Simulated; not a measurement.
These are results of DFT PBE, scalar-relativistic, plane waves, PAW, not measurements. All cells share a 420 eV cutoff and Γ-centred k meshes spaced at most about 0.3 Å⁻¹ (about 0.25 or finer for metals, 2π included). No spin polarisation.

These are static total energies at zero pressure.

Two forms of HfAl2N3 were relaxed alike.

A.

```cif
data_structure
_symmetry_space_group_name_H-M 'P6_3/mmc'
_symmetry_Int_Tables_number 194
_cell_length_a 2.9654
_cell_length_b 2.9654
_cell_length_c 15.7785
_cell_angle_alpha 90.000
_cell_angle_beta 90.000
_cell_angle_gamma 120.000
_cell_volume 120.16
loop_
_atom_site_label
_atom_site_type_symbol
_atom_site_symmetry_multiplicity
_atom_site_Wyckoff_symbol
_atom_site_fract_x
_atom_site_fract_y
_atom_site_fract_z
_atom_site_occupancy
Hf1 Hf 2 d 0.66667 0.33333 0.25000 1
Al1 Al 4 f 0.66667 0.33333 0.58034 1
N1 N 2 a 0.00000 0.00000 0.00000 1
N2 N 4 e 0.00000 0.00000 0.34153 1
```

B.

```cif
data_structure
_symmetry_space_group_name_H-M 'P-3m1'
_symmetry_Int_Tables_number 164
_cell_length_a 2.9715
_cell_length_b 2.9715
_cell_length_c 15.7877
_cell_angle_alpha 90.000
_cell_angle_beta 90.000
_cell_angle_gamma 120.000
_cell_volume 120.73
loop_
_atom_site_label
_atom_site_type_symbol
_atom_site_symmetry_multiplicity
_atom_site_Wyckoff_symbol
_atom_site_fract_x
_atom_site_fract_y
_atom_site_fract_z
_atom_site_occupancy
Hf1 Hf 2 d 0.66667 0.33333 0.91316 1
Al1 Al 2 d 0.66667 0.33333 0.25850 1
Al2 Al 2 d 0.66667 0.33333 0.58046 1
N1 N 2 c 0.00000 0.00000 0.66172 1
N2 N 1 a 0.00000 0.00000 0.00000 1
N3 N 2 c 0.00000 0.00000 0.82080 1
N4 N 1 b 0.00000 0.00000 0.50000 1
```

Task: Which arrangement of the elements on these sites is preferred, and by what margin?

Result: B is lower, by 20 meV/atom. The two share one framework of sites and differ in which element sits where. A has space group P6_3/mmc (No. 194), 10.0 Å³/atom and no gap on its mesh; B has space group P-3m1 (No. 164), 10.1 Å³/atom and no gap. Counting N atoms around Al and Hf (those within 1.25 times the shortest such distance or 1.15 times the sum of covalent radii), A and B both have Hf 6, Al 6. In A, around Hf lie 6 N at 2.24 Å, 6 Hf at 2.97 Å and 6 Al at 3.18 Å; Al is surrounded by 6 N at 2.11–2.13 Å, 9 Al at 2.97–3.06 Å and 3 Hf at 3.18 Å; N on a site of symmetry -3m has 6 Al at 2.13 Å and 2 N at 2.50 Å; 1 more site not described. In B, Hf has 6 N at 2.20–2.25 Å, 6 Hf at 2.97 Å and 3 Al at 3.21 Å; around Al on its first site lie 6 N at 2.12–2.13 Å, 9 Al at 2.97–3.07 Å and 3 Hf at 3.21 Å; N on a site of symmetry 3m is surrounded by 6 Al at 2.13–2.14 Å and 2 N at 2.51–2.55 Å; 4 more sites not described. Both come from invented guesses. The lowest form computed isn't among them: it has Hf and Al ordered on rock salt sites, space group P-3m1 (No. 164), 9.6 Å³/atom and lies 0.32 eV/atom below the best shown.

For metals, differences of a few meV/atom aren't resolved. Spin–orbit coupling, which can matter for Hf, is left out. Cells relaxed within their symmetry can be saddle points.
